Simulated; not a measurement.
Structures of TeMo₃: which is lowest?

Plane-wave DFT with scalar-relativistic PAW potentials, cutoff 420 eV, Γ-centred meshes chosen by cell and gap, Gaussian smearing with energies taken to zero width. Every cell was relaxed (cell and atoms) in a run of its own, within the symmetry of its start. Functional: PBE.

Relaxed structures (starts from databases or built by putting these elements on another compound's sites):
A. I4/mmm, 4 atoms in the computed cell, a = 3.869 Å, c = 9.038 Å; sites (symmetry × multiplicity) Te 4/mmm × 2, Mo -4m2 × 4 + 4/mmm × 2; start: built
B. Pm-3n, 8 atoms in the computed cell, a = 5.126 Å; sites (symmetry × multiplicity) Te m-3. × 2, Mo -4m.2 × 6; start: built
C. Pm-3m, 4 atoms in the computed cell, a = 4.085 Å; sites (symmetry × multiplicity) Te m-3m × 1, Mo 4/mm.m × 3; start: built

**Question.** Rank them by energy. Could pressure change the order?

**Answer.**
```csv
structure,group,E − E(lowest) (meV/atom),V (Å³/atom),gap on mesh (eV)
B,Pm-3n,0.0,16.84,0.00
A,I4/mmm,89,16.92,0.00
C,Pm-3m,285,17.04,0.00
```

B is lowest, 89 meV/atom under A. The lowest is also the densest of these, so pressure wouldn't bring one of the others in at first order. Other structures may lie lower than all of these, and vibrations aren't counted.

Spin-orbit coupling is left out, which matters for the bands of heavy elements.

Time and hardware: 3 timed runs behind this (PBE cell relaxation; inputs of 4 to 8 atoms) took 22 s to 3.5 min of wall time each, on one thread of Arm Neoverse V1 or Intel Xeon 6975P-C (Granite Rapids). Launch command: `dft run input.yaml --threads 1 --pin off --max-ram 2560MiB --backend cpu --events-out ev --progress --plain --runs-dir out`. The hosts were shared with other jobs. The program was a development build.
